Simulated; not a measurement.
The elements of this relaxed trial crystal are hidden behind letters.

```
lattice vectors (Å)
   1.8171    1.0491   12.1129
  -1.8171    1.0491   12.1129
   0.0000   -2.0982   12.1129
fractional positions
X 0.4097 0.4097 0.4097
X 0.6610 0.6610 0.6610
X 0.8258 0.8258 0.8258
Z 0.2482 0.2482 0.2482
Q 0.3075 0.3075 0.3075
Q 0.4720 0.4720 0.4720
Q 0.5897 0.5897 0.5897
Q 0.7570 0.7570 0.7570
Q 0.0312 0.0312 0.0312
Q 0.1941 0.1941 0.1941
```

These are results of an electronic-structure code, DFT PBE, scalar-relativistic, plane waves, PAW, not measurements. The final run on the 10-atom cell used 420 eV, a Γ-centred 6×6×6 mesh, 0.02 eV smearing and no spin polarisation.

* Space group: R3m (No. 160)
* Conventional cell: a = 3.634 Å, c = 36.339 Å
* Volume per atom: 13.85 Å³
* Density: 4.89 g/cm³
* Energy over the elements: −3.488 eV/atom
* Gap on the 6×6×6 mesh of the 10-atom cell: 2.98 eV

Energies are uncorrected and count from the elements' standard states at the same level.

Question: X is a d-block element of period 5, Z is a d-block element of period 4 and Q is a p-block element of period 2. Which elements are they?

Answer: X = Y, Z = Sc, Q = O, so the formula is Y3ScO6. Density times volume gives a mean mass of 4.89 × 13.85/1.6605 = 40.8 u per atom, and this set has 40.8 u. Y on its first site is surrounded by 4 O at 2.16–2.27 Å and 3 O at 2.66 Å; around Sc lie 1 O at 1.96 Å, 4 O at 2.12–2.16 Å, 3 Y at 3.57 Å, 6 Sc at 3.63 Å and 3 Y at 3.86 Å; O on its first site has 1 Sc at 2.16 Å, 3 Y at 2.22 Å and 6 O at 2.80–2.95 Å; 7 more sites not described. Other sets within the hints have nearly the same mass, so mass alone doesn't settle it; this one was computed.

Kohn–Sham gaps at this level usually fall short of measured ones. This cell was reached by moving the atoms of another relaxed cell at random and relaxing again, last within the group found; it had no such test of its own.

Wall times with 10 atoms in the input, where recorded: PBE single point, 6.6 s; PBE cell relaxation, 21 s. They ran on 4 threads of Arm Neoverse V1. Launch command: `dft run input.yaml --threads 4 --pin off --max-ram 8192MiB --backend cpu --events-out ev --progress --plain --runs-dir out`. This isn't a like-for-like benchmark. The hosts were shared with other jobs. The program was a development build.
